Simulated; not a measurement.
# ThN, relaxed from a CuPt-type start to space group Fm-3m (read at 0.02 Å)

**The experiment.** The Crystallography Open Database holds a cell as deposited of cubic ThN (space group Fm-3m), temperature not stated (1980): a = 5.150 Å, 17.07 Å³/atom.

The computed numbers are results of PBE, scalar-relativistic (no spin polarisation) in a plane-wave PAW code at 420 eV, 12×12×12 k-mesh, Gaussian smearing of 0.05 eV. The datasets are the program's generated set soft_2.

```xyz
2
Lattice="1.8287 1.0558 2.9863 -1.8287 1.0558 2.9863 0.0000 -2.1116 2.9863" Properties=species:S:1:pos:R:3 pbc="T T T"
Th    0.0000    0.0000    4.4795
N     0.0000    0.0000    0.0000
```

The start was a prototype's sites filled with these elements; the Crystallography Open Database holds the compound in this structure.

The geometry was relaxed with PBE and stays fixed; the gap of the first row includes a band path, the others are on their meshes. A negative pressure means that the level wants a smaller cell.

| level | k-mesh | gap (eV) | P (GPa) | f electrons (Löwdin) | rough cost (core-min) |
| --- | --- | --- | --- | --- | --- |
| PBE | 12×12×12 | metal | 0.1 | 0.66 | – |
| PBE with spin–orbit coupling | 12×12×12 | metal | -0.3 | 0.64 | 0.3 |
| PBEsol | 12×12×12 | metal | -5.1 | 0.65 | 0.06 |
| HSE06 | 8×8×8 | metal | -3.1 | 0.55 | 1.4 |
| r²SCAN | 12×12×12, 500 eV | metal | -0.3 | 0.64 | 0.13 |

And under LDA (12×12×12): gap, pressure?

Gap zero (metallic), pressure -7.9 GPa; cost of the order of 4 core-seconds.

**Reading the ladder.**

To first order a pressure P at this geometry moves the equilibrium volume by ΔV/V ≈ P/B0, with B0 = 178 GPa from PBE's equation of state: PBEsol −5.09/178.3 = −2.9 %, about 16.8 Å³/atom; LDA −7.93/178.3 = −4.4 %, about 16.5 Å³/atom; HSE06 −3.12/178.3 = −1.8 %, about 17.0 Å³/atom (from 17.30). These are estimates, not relaxations.

The database's cell has 17.07 Å³/atom; among these estimates HSE06 comes closest.

The pressures rise from LDA over PBEsol to PBE. The gradient terms favour an uneven density and so weaken the binding; PBEsol's are smaller than PBE's, and LDA has none.

**Comparison.** The computed cell (5.172 Å, 17.30 Å³/atom) differs from the database's by +1.3 % in volume, about +0.4 % in length. PBE usually overestimates volumes by a few per cent.

The cell is a metal with an odd number of electrons, and spin polarisation wasn't tried.

The hybrid's mesh is coarser. The hybrid's pressure is less tightly converged. Pressures are a third of the stress tensor's trace; costs are rough, on shared cores.
